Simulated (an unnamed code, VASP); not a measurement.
CaO in VASP and in the unnamed code

```
Ca O
1.0
     3.16830    0.00000    0.00000
    -1.58415    2.74382    0.00000
     0.00000    0.00000    3.05820
Ca O
1 1
Direct
  0.66667 0.33333 0.00000
  0.33333 0.66667 0.50000
```

Alike in both runs: task single point; functional PBE; k mesh 6 × 6 × 6; occupations gaussian, width 0.1 eV; no spin polarisation.

|  | VASP | unnamed code |
| --- | --- | --- |
| version | VASP 6.6.1 | unnamed code |
| potentials or method | VASP PAW PBE potentials, release 64 (Ca_sv, O) | scalar-relativistic, plane waves, PAW |
| plane-wave cutoff (eV) | 520 | 420 |
| valence electrons in the cell | 16 | 16 |

VASP gave:

| Item | Value |
| --- | --- |
| gap on the k mesh at the Fermi level (eV) | 3.43 |
| least direct gap on the mesh (eV) | 3.43 |
| pressure (GPa) | 6.6 |
| largest component of the traceless stress (GPa) | 11.98 |

Problem. Estimate the unnamed code's values.

Solution. gap on the k mesh at the Fermi level (eV): 3.44; least direct gap on the mesh (eV): 3.44; pressure (GPa): 5.9; largest component of the traceless stress (GPa): 12.13.

As with any semilocal functional, this PBE gap is likely too small.

Run times:

- unnamed code: 0.84 s of wall time on 1 thread of an Arm Neoverse V2, started by `dft run input.yaml --threads 1 --pin off --max-ram 2048MiB --backend cpu --events-out ev --progress --plain --runs-dir out`.

Each run was timed once on a shared host, so it is rough. A run may also have computed things that aren't shown. The unnamed code was a development build.
